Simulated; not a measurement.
# Al2InSb3: the band gap up the ladder of functionals

The task here is to estimate one member of a computed series from the others.

Code: an electronic-structure code. PAW datasets, plane waves. All values are calculated for a non-magnetic cell, which may be hypothetical.

**The system as given**

The cell was relaxed beforehand with r2SCAN.

It is orthorhombic, Imm2 (No. 44); conventional cell a = 4.453 Å, b = 13.350 Å, c = 6.298 Å, 31.21 Å³ an atom. Near Al stand 4 Sb at 2.67–2.69 Å; near Sb stand 3 Al at 2.67–2.69 Å and 1 In at 2.84 Å; near In stand 4 Sb at 2.81–2.84 Å; near Sb stand 2 Al at 2.67 Å and 2 In at 2.81 Å.

The structure in full:

```cif
data_structure
_symmetry_space_group_name_H-M 'Imm2'
_symmetry_Int_Tables_number 44
_cell_length_a 4.4534
_cell_length_b 13.3505
_cell_length_c 6.2985
_cell_angle_alpha 90.000
_cell_angle_beta 90.000
_cell_angle_gamma 90.000
_cell_volume 374.48
loop_
_atom_site_label
_atom_site_type_symbol
_atom_site_symmetry_multiplicity
_atom_site_Wyckoff_symbol
_atom_site_fract_x
_atom_site_fract_y
_atom_site_fract_z
_atom_site_occupancy
Al1 Al 4 d 0.50000 0.16838 0.49969 1
Sb1 Sb 4 d 0.00000 0.17354 0.26065 1
In1 In 2 a 0.00000 0.00000 0.00099 1
Sb2 Sb 2 b 0.50000 0.00000 0.72833 1
```

Set-up of the first run:

input.yaml

```yaml
crystal:
  lattice:
    - [-2.2267104829, 6.6752251536, 3.1492345317]
    - [2.2267104829, -6.6752251536, 3.1492345317]
    - [2.2267104829, 6.6752251536, -3.1492345317]
  atoms:
    - { symbol: Al, position: [0.6680648356, 0.9996889139, 0.6683759217] }
    - { symbol: Sb, position: [0.4341943476, 0.2606502589, 0.1735440887] }
    - { symbol: Al, position: [0.3313129922, -0.0003110861, 0.3316240783] }
    - { symbol: Sb, position: [0.0871061703, 0.2606502589, 0.8264559113] }
    - { symbol: In, position: [0.0009871831, 0.0009871831, 0.0] }
    - { symbol: Sb, position: [0.7283344713, 0.2283344713, 0.5] }
kpoints:
  mp_grid: { grid: [8, 8, 8] }
  band_path:
    path:
      - [[0.0, 0.0, 0.0], [0.5, -0.5, 0.5], [0.2778186261564, -0.2778186261564, 0.7221813738436]]
      - [[-0.2778186261564, 0.2778186261564, 0.2778186261564], [0.0, 0.0, 0.0], [0.3056439793266, 0.3056439793266, -0.3056439793266]]
      - [[0.6943560206734, -0.3056439793266, 0.3056439793266], [0.5, -0.5, 0.5]]
      - [[0.0, 0.0, 0.0], [6.765906254316e-17, 0.5, -6.765906254316e-17], [0.25, 0.25, 0.25], [0.5, 3.231956608246e-17, -3.231956608246e-17], [0.0, 0.0, 0.0], [2.794152848077e-17, -2.794152848077e-17, 0.5], [0.25, 0.25, 0.25]]
    npoints: 10
hamiltonian:
  xc: pbe
scf:
  occupations: { method: fermi_dirac, width: 0.02 }
  n_extra_bands: 5
output:
  forces: true
  stress: true
  eigenvalues: true
  write_density: true
  write_potential: true
  elf: true
  volumetric_format: npy
```

Command:

```bash
$ dft run input.yaml --threads 4 --pin off --max-ram 6451MiB --backend cpu --events-out ev --progress --plain --runs-dir out
```

Among the steps run: Band structure with PBE; r2SCAN at the same geometry; HSE06; PBE+SOC at the same geometry; PBE0 at the same geometry.

One table of the session follows, with a row left open; its other results are not shown here.

```
  level  gap (eV)
    PBE      0.78
 r2SCAN      1.28
  HSE06      1.52
PBE+SOC      0.58
   PBE0         ?
```

Q: Estimate the row for PBE0 from the others.

The run gave: gap (eV): 2.12. In the column «gap (eV)» it is the highest.

Meshes: PBE 8×8×8, r2SCAN 8×8×8, HSE06 4×4×4, PBE+SOC 8×8×8, PBE0 4×4×4

In words: PBE+SOC gives the least gap, 0.58 eV, and PBE0 the largest, 2.12 eV. Against HSE06, PBE is short by 0.74 eV, at 51 % of it, and r2SCAN 84 %. PBE0 lies 0.60 eV above HSE06, which differs from it by screening the long-range exchange. The levels disagree on whether the gap is direct.

To keep in mind: Warnings in the runs' records: stress scf threshold loose, stress exchange threshold loose.

Cost: 5 timed runs behind this (inputs of 6 atoms) needed 28 s to 3.6 min of wall time each (median 2.1 min), on 4 threads of Arm Neoverse V2. Of these: PBE band structure, 28 s; r2SCAN single point, 37 s; PBE0 single point, 3.6 min; HSE06 single point, 3.6 min. This isn't a like-for-like benchmark. The hosts were shared, and the program was a development build.
